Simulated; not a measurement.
The elements of this relaxed trial crystal are hidden behind letters.

```
lattice vectors (Å)
   3.7905    0.0000    0.0000
  -1.8952    3.2827    0.0000
   0.0000    0.0000    2.4948
fractional positions
X 0.0000 0.0000 0.5000
Z 0.3333 0.6667 0.0000
Z 0.6667 0.3333 0.0000
```

All numbers below come from DFT PBE, scalar-relativistic, plane waves, PAW. The final run on the 3-atom cell used 420 eV, a Γ-centred 12×12×18 mesh, 0.10 eV smearing and collinear spin.

- Space group: P6/mmm (No. 191)
- Conventional cell: a = 3.790 Å, c = 2.495 Å
- Volume per atom: 10.35 Å³
- Density: 4.76 g/cm³
- Energy over the elements: −1.22 eV/atom
- Gap on the 12×12×18 mesh of the 3-atom cell: 0 eV (a metal)
- Net moment per atom: 0.74 μB

Energies are uncorrected and count from the elements' standard states at the same level.

**Question.** X is a d-block element of period 4 and Z is a p-block element of period 2. Which elements are they?

**Answer.** X = V, Z = F, so the formula is VF2. Density times volume gives a mean mass of 4.76 × 10.35/1.6605 = 29.7 u per atom, and this set has 29.6 u. Among the elements that the hints allow, noble gases aside, only these give it. Around V lie 2 V at 2.49 Å and 12 F at 2.52 Å; F is surrounded by 3 F at 2.19 Å, 2 F at 2.49 Å and 6 V at 2.52 Å.

In such compounds of V a zero gap at this level may well be an artefact, since no Hubbard U is applied. The magnetic state reached may not be the lowest. A structure relaxed within its symmetry needn't be a true minimum. Another cell of VF2 relaxed alike, in P-3m1, lies 0.99 eV/atom lower, so this cell isn't the stable form at this level.

Wall-clock times with 3 atoms in the input, where recorded: PBE single point, 4.4 s; PBE cell relaxation (4 runs), 15 s to 6.7 min each. They ran on one thread of Arm Neoverse V1. Launch command: `dft run input.yaml --threads 1 --pin off --max-ram 2560MiB --backend cpu --events-out ev --progress --plain --runs-dir out`. This isn't a like-for-like benchmark. The hosts were shared with other jobs. The program was a development build.
